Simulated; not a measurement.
All numbers below come from DFT PBE, scalar-relativistic, plane waves, PAW. Cutoff 420 eV, Γ-centred meshes of about 0.25 Å⁻¹ or finer for metals and 0.3 Å⁻¹ for insulators (2π included), Gaussian smearing. No spin polarisation.

A search over trial structures of Si₃N₂ gave this relaxed cell.

```xyz
10
Lattice="5.6760 -2.6499 0.0000 5.6760 2.6499 0.0000 0.0000 0.0000 4.6700" Properties=species:S:1:pos:R:3 pbc="T T T"
Si    9.2946    0.9122    3.6378
Si    2.0574    0.9122    3.6378
Si    9.2946   -0.9122    1.3028
Si    2.0574   -0.9122    1.3028
Si    5.6760    0.6011    0.9712
Si    5.6760   -0.6011    3.3062
N     2.3427   -0.6939    3.0053
N     9.0094   -0.6939    3.0053
N     2.3427    0.6939    0.6703
N     9.0094    0.6939    0.6703
```

Task: Is it a true minimum?

Result: As far as tested, yes. The phonons on a 2×2×2 q mesh of the computed 10-atom cell show no imaginary mode. After random moves of the atoms it relaxes back. The optical modes at Γ run from 172 to 918 cm⁻¹ without the long-range field that lifts LO modes in polar insulators, and the highest mode on the mesh lies at 943 cm⁻¹. Si on a site of symmetry 1 has 3 N at 1.74–1.77 Å and 1 Si at 2.37 Å; Si on a site of symmetry m is surrounded by 2 Si at 2.37 Å and 2 Si at 2.63 Å; around N lie 3 Si at 1.74–1.77 Å.

Wall times, where recorded: PBE cell relaxation (10 atoms), 2.4 min on one thread; PBE phonon run, 21 min on 3 threads. They ran on Arm Neoverse V1. The times give a sense of scale, and aren't a controlled comparison. The hosts were shared with other jobs. The program was a development build.
